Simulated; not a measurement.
Level of theory: DFT PBE, scalar-relativistic, plane waves, PAW. Settings: cutoff 420 eV, Γ-centred meshes spaced at most about 0.3 Å⁻¹, and about 0.25 Å⁻¹ or finer for metals (2π included), Gaussian smearing. No spin polarisation.

All energies are static (0 K, no zero-point motion).

Two forms of Ga3S2 were relaxed alike.

A.

```yaml
crystal:
  lattice:
    - [4.33567, 0.00000, 0.00000]
    - [-2.16784, 3.75480, 0.00000]
    - [0.00000, 0.00000, 6.74951]
  atoms:
    - { symbol: Ga, position: [0.66667, 0.33333, 0.20723] }
    - { symbol: Ga, position: [0.66667, 0.33333, 0.79277] }
    - { symbol: Ga, position: [0.00000, 0.00000, 0.50000] }
    - { symbol: S, position: [0.00000, 0.00000, 0.00000] }
    - { symbol: S, position: [0.33333, 0.66667, 0.50000] }
```

B.

```yaml
crystal:
  lattice:
    - [6.29944, 0.00000, 0.00000]
    - [0.00000, 6.29944, 0.00000]
    - [0.00000, 0.00000, 6.29944]
  atoms:
    - { symbol: Ga, position: [0.00000, 0.50000, 0.50000] }
    - { symbol: Ga, position: [0.00000, 0.50000, 0.00000] }
    - { symbol: Ga, position: [0.50000, 0.00000, 0.50000] }
    - { symbol: Ga, position: [0.00000, 0.00000, 0.50000] }
    - { symbol: Ga, position: [0.50000, 0.00000, 0.00000] }
    - { symbol: Ga, position: [0.50000, 0.50000, 0.00000] }
    - { symbol: S, position: [0.25000, 0.25000, 0.25000] }
    - { symbol: S, position: [0.25000, 0.75000, 0.75000] }
    - { symbol: S, position: [0.75000, 0.75000, 0.25000] }
    - { symbol: S, position: [0.75000, 0.25000, 0.75000] }
```

Problem. Which is lower in energy, and by how much?

Solution. A is lower, by 16 meV/atom. A has space group P-6m2 (No. 187), 22.0 Å³/atom and no gap on its mesh; B has space group Pn-3m (No. 224), 25.0 Å³/atom and no gap. Counting S atoms around Ga (those within 1.25 times the shortest such distance or 1.15 times the sum of covalent radii, 1.27 where that leaves under three; a plus sign parts nearer from farther groups; the shortest distance is added where it exceeds 1.18 times the sum of covalent radii; a slash parts the counts of unlike sites), A has Ga 3/3+3 from 2.9 Å and B has Ga 4 from 2.7 Å. The denser one is the lower, and pressure would at first widen the difference. In A, Ga on a site of symmetry 3m is surrounded by 1 Ga at 2.80 Å, 3 S at 2.87 Å, 3 S at 3.19 Å and 3 Ga at 3.19 Å; around Ga on a site of symmetry -6m2 lie 3 S at 2.50 Å, 6 Ga at 3.19 Å and 2 S at 3.37 Å; S on its first site has 6 Ga at 2.87 Å and 2 Ga at 3.37 Å; 1 more site not described. In B, Ga is surrounded by 4 S at 2.73 Å and 4 Ga at 3.15 Å; around S lie 6 Ga at 2.73 Å. Both come from invented guesses.

For metals, differences of a few meV/atom aren't resolved. In P-6m2 an odd number of electrons in the primitive cell allows no gap without spin; a larger cell or a magnetic state could open one. Cells relaxed within their symmetry can be saddle points.
